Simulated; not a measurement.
# Re/AlN/Al: current against voltage, part 3 of 5

Wanted: I(V) for Re/AlN/Al. The lower electrode is Re hcp(0001), the upper one Al fcc(111); the barrier is AlN rock salt(111) (Al and Al faces). In the first transport cell, after relaxation, the nearest pair of electrode and barrier is Re–Al at 2.73 Å, at a slant, at the lower face and Al–Al at 2.78 Å, at a slant, at the upper one. All share a net of side 2.77 Å, which strains the lower electrode by +0.0 %, the upper one by -3.0 % and the barrier by -3.8 %, against typed lattice constants near PBE's. The first steps treat the bulk electrodes alone.

PBE DFT, plane waves, PAW files (the session's first sound run).

So far. Step 4 (Relaxation): The largest force component on a free atom ends at 0.017 eV/Å. At one or more of this run's solves the program warned of density in the dipole ramp over its bound, where dipole, forces and levels can be off.

**5. The voltage sweep**

This step: PBE DFT, plane waves, PAW files; current against voltage, self-consistent between two reservoirs.

System of this step: Re/AlN/Al. The cell holds 28 atoms: 11 Re, 14 Al and 3 N. Its edges and angles: a = 2.770 Å, b = 2.770 Å, c = 69.542 Å, α = 90.0°, β = 90.0°, γ = 120.0°. Regions: left electrode, 11 atoms (11 Re); barrier, 7 atoms (4 Al and 3 N); right electrode, 10 atoms (10 Al). Vacuum lies along c.

Under bias the potential drop changes the barrier, so density and potential are solved anew at each voltage between two reservoirs. The leads must hold the reservoirs as well as the screening charge.

The input, input.yaml:

```yaml
crystal:
  lattice:
    - [2.77, 0.0, 0.0]
    - [-1.385, 2.3988903685, 0.0]
    - [0.0, 0.0, 69.5419790797]
  atoms:
    - { symbol: Re, position: [0.33333333, 0.66666667, 0.1006586251] }
    - { symbol: Re, position: [0.0, 0.0, 0.1329200485] }
    - { symbol: Re, position: [0.33333333, 0.66666667, 0.1651814718] }
    - { symbol: Re, position: [0.0, 0.0, 0.1974428952] }
    - { symbol: Re, position: [0.33333333, 0.66666667, 0.2297043186] }
    - { symbol: Re, position: [0.0, 0.0, 0.2619657419] }
    - { symbol: Re, position: [0.33333333, 0.66666667, 0.2942271653] }
    - { symbol: Re, position: [0.0, 0.0, 0.3264885887] }
    - { symbol: Re, position: [0.33333333, 0.66666667, 0.3587500121] }
    - { symbol: Re, position: [0.0, 0.0, 0.3910114354] }
    - { symbol: Re, position: [0.33333333, 0.66666667, 0.4221889692] }
    - { symbol: Al, position: [0.66666667, 0.33333333, 0.4539466993] }
    - { symbol: "N", position: [0.0, 0.0, 0.4717537244] }
    - { symbol: Al, position: [0.33333333, 0.66666667, 0.4882519806] }
    - { symbol: "N", position: [0.66666667, 0.33333333, 0.5057317264] }
    - { symbol: Al, position: [0.0, 0.0, 0.522306615] }
    - { symbol: "N", position: [0.33333333, 0.66666667, 0.5396675606] }
    - { symbol: Al, position: [0.66666667, 0.33333333, 0.5566474829] }
    - { symbol: Al, position: [0.0, 0.0, 0.5894108685] }
    - { symbol: Al, position: [0.33333333, 0.66666667, 0.6239679478] }
    - { symbol: Al, position: [0.66666667, 0.33333333, 0.6583896262] }
    - { symbol: Al, position: [0.0, 0.0, 0.6928113046] }
    - { symbol: Al, position: [0.33333333, 0.66666667, 0.727232983] }
    - { symbol: Al, position: [0.66666667, 0.33333333, 0.7616546614] }
    - { symbol: Al, position: [0.0, 0.0, 0.7960763398] }
    - { symbol: Al, position: [0.33333333, 0.66666667, 0.8304980181] }
    - { symbol: Al, position: [0.66666667, 0.33333333, 0.8649196965] }
    - { symbol: Al, position: [0.0, 0.0, 0.8993413749] }
kpoints:
  mp_grid: { grid: [12, 12, 1] }
scf:
  occupations: { method: fermi_dirac, width: 0.1 }
  max_iter: 150
hamiltonian:
  xc: pbe
output:
  current_voltage:
    bias: [0.8, 1.0, -0.8, -1.0]
    kmesh: [24, 24]
    leads: [[4, 6], [23, 24]]
    electrode_ends: [10, 18]
  write_potential: true
  write_density: true
  volumetric_format: npy
  elf: true
```

Launch:

```sh
> dft run input.yaml --threads 4 --pin off --max-ram 16384MiB --backend cpu --events-out ev --progress --plain --runs-dir out
```

Numbers of over 12 decimals in the logs are rounded to 6 here.

What it wrote:

```text
[...]
Crystal: 28 atoms, lattice volume = 462.101 Å³
Basis set: ecut = 420 eV, 9077 PW (Γ)
Bands: 139, of which v1, the nominal top of the filled ones, is band 111 counted from 1 (110 counted from 0)
Symmetry: 6 space group operations
[...]
k-points: 19 of 144 (time reversal used)
[...]
SCF iter   1: F=—  HF=-128230.984156 eV  |F-HF|=—  |Δ(HF+E_count)|=         —  Δρ=1.28e-2  dr2=1.49e2  ethr=1.77e-3  ⟨swp⟩=8.2  Hψ=12354  notcnv=0  defer=15
[...]
SCF iter   8: F=-128230.585674 eV  HF=-128230.585674 eV  |F-HF|=3.62e-8  |Δ(HF+E_count)|=   7.69e-8  Δρ=3.42e-6  dr2=8.64e-8  ethr=4.50e-11  ⟨swp⟩=16.1  Hψ=9776  notcnv=0
SCF 1 converged in 8 iterations: F = -128230.585674 eV  dr2 = 8.64e-8
[...]
bias +0 V, iteration  1: dr2 7.01e-1 eV, mean Fermi level 12.1902 eV
bias +0 V, iteration  2: dr2 3.71e-3 eV, mean Fermi level 12.1854 eV
bias +0 V, iteration  3: dr2 2.55e-4 eV, mean Fermi level 12.1860 eV
bias +0 V, iteration  4: dr2 4.62e-5 eV, mean Fermi level 12.1860 eV
bias +0 V, iteration  5: dr2 2.73e-6 eV, mean Fermi level 12.1861 eV
bias +0 V, iteration  6: dr2 3.48e-7 eV, mean Fermi level 12.1861 eV
bias +0 V, iteration  7: dr2 2.21e-8 eV, mean Fermi level 12.1861 eV
bias +0.8 V, iteration  1: dr2 6.39e2 eV, mean Fermi level 12.0538 eV
bias +0.8 V, iteration  2: dr2 5.54e1 eV, mean Fermi level 12.1350 eV
bias +0.8 V, iteration  3: dr2 1.17e0 eV, mean Fermi level 12.1756 eV
bias +0.8 V, iteration  4: dr2 1.89e-2 eV, mean Fermi level 12.1820 eV
bias +0.8 V, iteration  5: dr2 1.04e-3 eV, mean Fermi level 12.1834 eV
bias +0.8 V, iteration  6: dr2 3.36e-4 eV, mean Fermi level 12.1835 eV
bias +0.8 V, iteration  7: dr2 2.31e-5 eV, mean Fermi level 12.1834 eV
bias +0.8 V, iteration  8: dr2 2.96e-7 eV, mean Fermi level 12.1834 eV
bias +0.8 V, iteration  9: dr2 9.63e-8 eV, mean Fermi level 12.1834 eV
bias +1 V, iteration  1: dr2 2.11e-3 eV, mean Fermi level 12.1831 eV
bias +1 V, iteration  2: dr2 5.66e-4 eV, mean Fermi level 12.1833 eV
bias +1 V, iteration  3: dr2 1.47e-5 eV, mean Fermi level 12.1835 eV
bias +1 V, iteration  4: dr2 2.04e-6 eV, mean Fermi level 12.1835 eV
bias +1 V, iteration  5: dr2 1.97e-7 eV, mean Fermi level 12.1836 eV
bias +1 V, iteration  6: dr2 2.93e-8 eV, mean Fermi level 12.1836 eV
bias -0.8 V, iteration  1: dr2 3.16e-2 eV, mean Fermi level 12.1889 eV
bias -0.8 V, iteration  2: dr2 2.21e-3 eV, mean Fermi level 12.1901 eV
bias -0.8 V, iteration  3: dr2 2.39e-4 eV, mean Fermi level 12.1910 eV
bias -0.8 V, iteration  4: dr2 2.23e-5 eV, mean Fermi level 12.1915 eV
bias -0.8 V, iteration  5: dr2 1.79e-6 eV, mean Fermi level 12.1915 eV
bias -0.8 V, iteration  6: dr2 2.41e-7 eV, mean Fermi level 12.1916 eV
bias -0.8 V, iteration  7: dr2 2.05e-8 eV, mean Fermi level 12.1916 eV
bias -1 V, iteration  1: dr2 2.93e-4 eV, mean Fermi level 12.1930 eV
bias -1 V, iteration  2: dr2 3.38e-5 eV, mean Fermi level 12.1930 eV
bias -1 V, iteration  3: dr2 2.59e-6 eV, mean Fermi level 12.1930 eV
bias -1 V, iteration  4: dr2 1.92e-7 eV, mean Fermi level 12.1930 eV
bias -1 V, iteration  5: dr2 8.21e-8 eV, mean Fermi level 12.1930 eV
transmission: 299 of 2928 steps passed
transmission: 587 of 2928 steps passed
[...]
transmission: 2928 of 2928 steps passed
WARN: The output density's exchange-correlation potential varies sharply where the density is thin. Do not read a vacuum level from v_tot or v_xc, or from such a field of the output density. On a cell that repeats whose density bears no net charge and no dipole along the vacuum's axis use v_es (v_loc + v_h of the components); under efield.dipole_correction with no amplitude use v_es + v_field, which holds any externa [...]
SCF converged after 8 iterations
Free energy (F): -128230.585674 eV
[...]
Internal energy: -128230.135297 eV  (E = F + TS)
E sigma→0 (E₀):  -128230.360485 eV
Entropy (-TS):   -0.450377 eV (-16.085 meV/atom)
Fermi energy:    12.186505 eV
[...]
--- Band table (eV; the first three rows and the last of 19) ---
  k-point 0: bands = [... 107 lower, 11.1542, 11.3057, 11.3057, 11.4137, 11.4137, 11.6405, 12.2597, 12.3811, ... 24 higher]
  k-point 1: bands = [... 107 lower, 11.2197, 11.3243, 11.3687, 11.5283, 11.5807, 11.6502, 11.7321, 11.9416, ... 24 higher]
  k-point 2: bands = [... 107 lower, 11.4705, 11.6460, 11.6626, 11.6850, 11.6938, 11.9157, 11.9583, 12.1693, ... 24 higher]
  k-point 18: bands = [... 107 lower, 10.8266, 11.0060, 11.1449, 11.5775, 11.9643, 12.0078, 12.0292, 12.0831, ... 24 higher]
--- Current–voltage curve ---
  leads      : [4, 6] from 7.00 to 27.19 and [23, 24] from 40.99 to 62.54 Å, reservoirs outside 19.85 and 48.83
  electrodes : end at 29.36 and 40.99 Å
  density    : 176 bands, filled at a thermal energy of 1.000e-1 eV; current at 300 K
  bias (V)   current (A)   every other point   every other energy   edges, levels   drop (V)   electrons moved   misfit (meV)   iterations
        +0      0.0000e0            0.0000e0             0.0000e0        0.0000e0     +0.000            0.00e0           80.6   7
      +0.8     7.8549e-7           6.8398e-7            7.8419e-7       1.0269e-9     +0.788           4.37e-3           83.3   9
        +1     9.4875e-7           8.4762e-7            9.4897e-7      4.2776e-10     +0.985           5.41e-3           83.9   6
      -0.8    -4.1222e-7          -4.2569e-7           -4.1512e-7      2.7720e-10     -0.793          -4.43e-3           74.5   7
        -1    -4.5721e-7          -4.6086e-7           -4.5974e-7      2.0283e-10     -0.992          -5.55e-3           73.1   5
  At 0 V the conductance is 8.0492e-7 S, 1.2113e13 S/m².
```

The job ended after 16 min (4 threads of Arm Neoverse V2, shared host; peak memory 3 GiB).

This step gave:

* free energy: -128230.5857 eV
* Fermi energy: 12.19 eV
* conductance at zero bias: 1.21e13 S/m²

Checks by voltage:

| bias (V) | current density (ampere/m²) | current on every other mesh point (ampere) | drop across the junction (V) | electrons moved | electrons in bound states | misfit, lower lead (eV) | misfit, upper lead (eV) | iterations |
| --- | --- | --- | --- | --- | --- | --- | --- | --- |
| -1 | -6.88e12 | -4.61e-7 | -0.9917 | -0.00555 | 1.61e-4 | 0.07315 | 0.03063 | 5 |
| -0.8 | -6.20e12 | -4.26e-7 | -0.7929 | -0.004434 | 1.26e-4 | 0.07455 | 0.03051 | 7 |
| 0 | 0 | 0 | 0 | 0 | 0 | 0.08056 | 0.0302 | 7 |
| 0.8 | 1.18e13 | 6.84e-7 | 0.7884 | 0.004368 | 1.25e-4 | 0.08325 | 0.02377 | 9 |
| 1 | 1.43e13 | 8.48e-7 | 0.9854 | 0.005407 | 1.70e-4 | 0.08394 | 0.02207 | 6 |

Cell area 6.645 Å^2. Current through one cell against bias:

| bias (V) | current through one cell (μA) |
| --- | --- |
| -1.000 | -0.457 |
| -0.800 | -0.412 |
| 0.000 | 0 |
| 0.800 | 0.785 |
| 1.000 | 0.949 |

Bias 0 V. Transmission and channels, zone mean against energy, zero at the mean Fermi level:

| energy (eV) | transmission | channels, left | channels, right |
| --- | --- | --- | --- |
| -0.259 | 0.0199 | 1.41 | 1.27 |
| -0.233 | 0.0127 | 1.40 | 1.25 |
| -0.207 | 0.0108 | 1.44 | 1.27 |
| -0.181 | 0.0101 | 1.40 | 1.27 |
| -0.155 | 0.0102 | 1.38 | 1.25 |
| -0.129 | 0.0108 | 1.27 | 1.25 |
| -0.103 | 0.0131 | 1.31 | 1.27 |
| -0.078 | 0.0163 | 1.26 | 1.32 |
| -0.052 | 0.0144 | 1.20 | 1.30 |
| -0.026 | 0.0119 | 1.24 | 1.30 |
| 0.000 | 0.00967 | 1.25 | 1.30 |
| 0.026 | 0.00838 | 1.28 | 1.32 |
| 0.052 | 0.00783 | 1.31 | 1.30 |
| 0.078 | 0.00762 | 1.23 | 1.32 |
| 0.103 | 0.00857 | 1.28 | 1.35 |
| 0.129 | 0.00852 | 1.30 | 1.35 |
| 0.155 | 0.00714 | 1.26 | 1.35 |
| 0.181 | 0.00777 | 1.30 | 1.35 |
| 0.207 | 0.00777 | 1.35 | 1.36 |
| 0.233 | 0.00645 | 1.32 | 1.34 |
| 0.259 | 0.00767 | 1.32 | 1.36 |

Bias 1 V. Transmission and channels, zone mean against energy, zero at the mean Fermi level:

| energy (eV) | transmission | channels, left | channels, right |
| --- | --- | --- | --- |
| -0.776 | 0.0124 | 1.41 | 1.27 |
| -0.724 | 0.0193 | 1.44 | 1.25 |
| -0.698 | 0.0216 | 1.45 | 1.27 |
| -0.672 | 0.0197 | 1.46 | 1.27 |
| -0.620 | 0.0180 | 1.44 | 1.25 |
| -0.569 | 0.0155 | 1.39 | 1.32 |
| -0.517 | 0.0121 | 1.41 | 1.30 |
| -0.465 | 0.00993 | 1.48 | 1.32 |
| -0.414 | 0.00875 | 1.49 | 1.32 |
| -0.336 | 0.00936 | 1.63 | 1.35 |
| -0.284 | 0.0103 | 1.72 | 1.38 |
| -0.233 | 0.0109 | 1.64 | 1.36 |
| -0.181 | 0.00932 | 1.56 | 1.39 |
| -0.129 | 0.00944 | 1.47 | 1.39 |
| -0.078 | 0.0126 | 1.47 | 1.41 |
| -0.026 | 0.0122 | 1.52 | 1.45 |
| 0.000 | 0.0149 | 1.55 | 1.43 |
| 0.026 | 0.0151 | 1.53 | 1.44 |
| 0.078 | 0.0139 | 1.40 | 1.46 |
| 0.103 | 0.0212 | 1.42 | 1.44 |
| 0.129 | 0.0184 | 1.42 | 1.46 |
| 0.181 | 0.0171 | 1.40 | 1.47 |
| 0.207 | 0.0174 | 1.39 | 1.47 |
| 0.233 | 0.0117 | 1.35 | 1.49 |
| 0.284 | 0.0108 | 1.44 | 1.49 |
| 0.336 | 0.0109 | 1.38 | 1.47 |
| 0.414 | 0.0167 | 1.30 | 1.49 |
| 0.465 | 0.0110 | 1.25 | 1.51 |
| 0.517 | 0.00877 | 1.28 | 1.51 |
| 0.569 | 0.00791 | 1.25 | 1.52 |
| 0.620 | 0.00822 | 1.29 | 1.50 |
| 0.672 | 0.00839 | 1.30 | 1.49 |
| 0.724 | 0.00814 | 1.30 | 1.53 |
| 0.776 | 0.0112 | 1.35 | 1.52 |

Bias -1 V. The transmission and channels, zone mean by energy, zero at the mean Fermi level:

| energy (eV) | transmission | channels, left | channels, right |
| --- | --- | --- | --- |
| -0.776 | 0.0149 | 1.42 | 1.09 |
| -0.724 | 0.0224 | 1.42 | 1.16 |
| -0.672 | 0.0115 | 1.38 | 1.18 |
| -0.620 | 0.0110 | 1.30 | 1.17 |
| -0.569 | 0.0119 | 1.22 | 1.17 |
| -0.543 | 0.0126 | 1.19 | 1.18 |
| -0.517 | 0.0123 | 1.24 | 1.17 |
| -0.465 | 0.00809 | 1.28 | 1.19 |
| -0.414 | 0.00702 | 1.23 | 1.23 |
| -0.336 | 0.00737 | 1.28 | 1.23 |
| -0.284 | 0.00819 | 1.33 | 1.25 |
| -0.233 | 0.00758 | 1.32 | 1.25 |
| -0.207 | 0.0109 | 1.34 | 1.25 |
| -0.181 | 0.00914 | 1.32 | 1.25 |
| -0.129 | 0.00626 | 1.25 | 1.25 |
| -0.078 | 0.00573 | 1.30 | 1.27 |
| -0.026 | 0.00639 | 1.32 | 1.25 |
| 0.000 | 0.00549 | 1.32 | 1.27 |
| 0.026 | 0.00561 | 1.27 | 1.27 |
| 0.078 | 0.00516 | 1.28 | 1.24 |
| 0.129 | 0.00492 | 1.29 | 1.24 |
| 0.181 | 0.00463 | 1.28 | 1.25 |
| 0.233 | 0.00494 | 1.25 | 1.27 |
| 0.284 | 0.00407 | 1.24 | 1.27 |
| 0.336 | 0.00331 | 1.22 | 1.25 |
| 0.414 | 0.00330 | 1.18 | 1.32 |
| 0.465 | 0.00311 | 1.15 | 1.30 |
| 0.517 | 0.00309 | 1.17 | 1.32 |
| 0.569 | 0.00296 | 1.22 | 1.30 |
| 0.620 | 0.00274 | 1.21 | 1.35 |
| 0.672 | 0.00219 | 1.18 | 1.35 |
| 0.724 | 0.00215 | 1.15 | 1.34 |
| 0.776 | 0.00225 | 1.14 | 1.37 |

Hartree potential energy less that at 0 V, planar mean against z:

| z (Å) | 0.8 V (eV) | 1 V (eV) | -0.8 V (eV) | -1 V (eV) |
| --- | --- | --- | --- | --- |
| 0 | -0.0125 | -0.0155 | -0.00359 | -0.00434 |
| 5 | 0.370 | 0.464 | -0.370 | -0.462 |
| 10 | 0.398 | 0.498 | -0.395 | -0.494 |
| 15 | 0.396 | 0.496 | -0.392 | -0.490 |
| 20 | 0.395 | 0.494 | -0.391 | -0.489 |
| 25 | 0.392 | 0.491 | -0.392 | -0.490 |
| 30 | 0.384 | 0.477 | -0.390 | -0.488 |
| 35 | -0.0122 | -0.0194 | 0.00536 | 0.00566 |
| 40 | -0.392 | -0.489 | 0.396 | 0.496 |
| 45 | -0.399 | -0.498 | 0.403 | 0.505 |
| 50 | -0.387 | -0.483 | 0.402 | 0.503 |
| 55 | -0.405 | -0.506 | 0.404 | 0.505 |
| 60 | -0.398 | -0.496 | 0.405 | 0.506 |
| 65 | -0.357 | -0.448 | 0.342 | 0.427 |

Valence density in the ca plane at fractional y = 0.000, with atoms of Re and N and Al within 0.2 Å of it. It is the smooth field of the valence electrons, not physical close to the nuclei.

Ten steps, logarithmic in the rise over the least value, from '0' (0.1 e/Å³) to '9' (6.7 e/Å³), each cell a mean:
```
33333479997433333222246887421222100222222222
34443457886444443222235665422333212333322222
45554345554345554332223443323444323344432222
46664333433346664332222222224554323455432222
45654334443345654332223333223454323445432222
44543346765444543322234554323343322344322222
33433468997433433222246776422222201232222222
33333479998433332221247887421122000122112223
```
Columns run along c (16.0 Å, from fractional 0.35 to 0.58 of the cell), rows up along a (2.8 Å). Atoms in or near the plane, at fractional coordinates: Re at (0.39, 0.00), N at (0.47, 0.00), Al at (0.52, 0.00).

ELF in the ca plane at fractional y = 0.000, with atoms of Re and N and Al within 0.2 Å of it. It is the smooth field of the valence electrons, not physical close to the nuclei.

Ten even steps from '0' (0.01) to '9' (0.80), each cell a mean:
```
87844544453687863544544323796698211210001211
77534433343367644433334543699996224553015543
34334334334334334334324763467763268886247887
44443245424444444245425873122221389996248999
33343244324433344235425763345542279986247998
56434333344356534433334643589985246774136765
88744533443588853444444433798897212331002322
65853544553684763555554323792398300100000111
```
Columns run along c (16.0 Å, from fractional 0.32 to 0.55 of the cell), rows up along a (2.8 Å). Atoms in or near the plane, at fractional coordinates: Re at (0.33, 0.00), Re at (0.39, 0.00), N at (0.47, 0.00), Al at (0.52, 0.00).

Electrostatic potential energy in the ca plane at fractional y = 0.000, with atoms of Re and N and Al within 0.2 Å of it. With pseudopotentials it is smooth inside the atoms' cores, unlike the true potential.

Ten even steps from '0' (-56 eV) to '9' (13 eV), each cell a mean:
```
00169999998400048999999999961269999977887899
22489988999732379998999999987789999987778999
77899876799977799876799988899998889998889999
99999855689999999865689987799987789999999998
88999865789988899865689987899987789999899998
44689988899854589988899998998898899987778999
00269999999510158999999999974479999987877999
00059999998300038999999999950059999978987899
```
Columns run along c (16.0 Å, from fractional 0.32 to 0.55 of the cell; values clipped at the 3rd and 97th percentile), rows up along a (2.8 Å). Atoms in or near the plane, at fractional coordinates: Re at (0.33, 0.00), Re at (0.39, 0.00), N at (0.47, 0.00), Al at (0.52, 0.00).

All 5 points reached self-consistency. On every other mesh point the currents change by up to 13 %. The leads' potential repeats within 84 meV, on the large side, so longer leads could move the currents.

(Continued in part 4 of 5.)

[Logs are printed without paths, hosts, clocks, repeated set-up lines and the standing remarks that a program may print on its own settings, such as how far it seeks lower states.]

[Hosts, paths, dates, database ids (printed as entryN), source tags and the programs' standing remarks are cut or masked in the printed files.]
